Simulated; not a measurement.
All numbers below come from DFT PBE, scalar-relativistic, plane waves, PAW. Settings: cutoff 420 eV, Γ-centred meshes spaced at most about 0.3 Å⁻¹ (2π included), Gaussian smearing. No spin polarisation in the final relaxations.

Temperature and zero-point effects are left out.

Compare these two cells of MoWSe₄, each relaxed at this level.

A.

```
CELL_PARAMETERS angstrom
3.32047 0.00000 0.00000
-1.66024 2.87561 0.00000
0.00000 0.00000 15.72152
ATOMIC_POSITIONS crystal
Mo 0.00000 0.00000 0.00000
W 0.00000 0.00000 0.50000
Se 0.33333 0.66667 0.10614
Se 0.66667 0.33333 0.39326
Se 0.66667 0.33333 0.60674
Se 0.33333 0.66667 0.89386
```

B.

```
CELL_PARAMETERS angstrom
3.32127 0.00000 0.00000
0.00000 8.15503 0.00000
0.00000 0.00000 5.75391
ATOMIC_POSITIONS crystal
Mo 0.50000 0.00000 0.50090
W 0.00000 0.00000 0.99901
Se 0.00000 0.20519 0.66660
Se 0.50000 0.20504 0.16678
Se 0.00000 0.79481 0.66660
Se 0.50000 0.79496 0.16678
```

Task: Which would you expect to be lower, and how large is the difference?

Result: They are level within the accuracy (2 meV/atom apart, with B the lower in these runs). A has space group P-6m2 (No. 187), 25.0 Å³/atom and a gap of 1.22 eV on its mesh; B has space group Pmm2 (No. 25), 26.0 Å³/atom and a gap of 1.52 eV. In A, around Mo lie 6 Se at 2.54 Å; around W lie 6 Se at 2.55 Å; around Se on its first site lie 3 Mo at 2.54 Å; 1 more site not described. In B, Mo is surrounded by 6 Se at 2.54–2.55 Å, 4 W at 3.31–3.33 Å and 2 Mo at 3.32 Å; around W lie 6 Se at 2.54–2.55 Å, 4 Mo at 3.31–3.33 Å and 2 W at 3.32 Å; Se on its first site is surrounded by 1 W at 2.54 Å and 2 Mo at 2.54 Å; 1 more site not described. Both come from invented guesses.

No dispersion correction is applied, so the spacing and binding between layers, chains or molecules are poorly described (P-6m2, Pmm2), and this can change margins and order among such cells. Spin–orbit coupling, which can matter for W, is left out. Kohn–Sham gaps at this level usually fall short of measured ones. Cells relaxed within their symmetry can be saddle points.

Time and hardware: of two of the runs behind this (PBE cell relaxation; inputs of 6 atoms), the shorter needed 7.9 min of wall time and the longer 15 min, on one thread of Intel Xeon at 2.5 GHz (Skylake/Cascade Lake). Launch command: `dft run input.yaml --threads 1 --pin off --max-ram 2560MiB --backend cpu --events-out ev --progress --plain --runs-dir out`. The hosts were shared, so the times are rough. The program was a development build.
